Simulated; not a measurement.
These are results of an electronic-structure code, DFT PBE, scalar-relativistic, plane waves, PAW, and for the lanthanide a 4f-in-core norm-conserving potential, not measurements. All cells share a 690 eV cutoff and Γ-centred k meshes spaced about 0.3 Å⁻¹ or finer (0.25 for metals, 2π included). No spin polarisation.

All energies are static (0 K, no zero-point motion).

Compare these two cells of TbW, each relaxed at this level.

A. Space group Cmcm (No. 63), orthorhombic, a = 4.993 Å, b = 11.116 Å, c = 3.510 Å. Tb has 5 W at 3.12–3.17 Å, 2 W at 3.45 Å, 4 Tb at 3.51–3.52 Å and 4 Tb at 3.95 Å; around W lie 2 W at 2.46 Å, 5 Tb at 3.12–3.17 Å, 2 Tb at 3.45 Å and 2 W at 3.51 Å.

B. Space group R-3m (No. 166), trigonal, a = 5.503 Å, c = 15.278 Å. Tb on a site of symmetry -3m is surrounded by 6 W at 3.00 Å and 6 Tb at 3.27 Å; Tb on a site of symmetry 3m is surrounded by 6 W at 3.27 Å, 3 Tb at 3.27 Å, 4 Tb at 3.52–3.55 Å and 3 W at 3.69 Å; W has 4 W at 2.75 Å, 2 Tb at 3.00 Å, 4 Tb at 3.27 Å and 2 Tb at 3.69 Å.

Question: Which form is favoured at zero pressure, and by what margin per atom?

Answer: B is lower, by 51 meV/atom. A has the CrB type, space group Cmcm (No. 63), 24.3 Å³/atom and no gap on its mesh; B has space group R-3m (No. 166), 22.3 Å³/atom and no gap. Counting all near atoms (those within 1.25 times the shortest distance at each site; a slash parts the counts of unlike sites), A has Tb 11, W 2 and B has Tb 12/16, W 10. The denser one is the lower, and pressure would at first widen the difference. Even the lower one lies +0.42 eV/atom against the reference forms of the elements (uncorrected), so neither is stable at this level. Both come from trial cells of a structure search.

Spin–orbit coupling, which can matter for W, is left out. With atoms moved at random, B came back. A had no clear such test and can be a saddle point.

The lanthanide is trivalent by construction, without f bands, f moments or other valences.

Wall-clock times, where recorded: PBE cell relaxation (2 runs, 4 to 6 atoms), 49 to 90 s each on one thread; PBE phonon run, 13 min on 3 threads. They ran on Intel Xeon 6975P-C (Granite Rapids). Launch command of the longest: `dft run input.yaml --threads 3 --pin off --max-ram 8448MiB --backend cpu --events-out ev --progress --plain --runs-dir out`. This isn't a like-for-like benchmark. The hosts were shared, so the times are rough. The program was a development build.
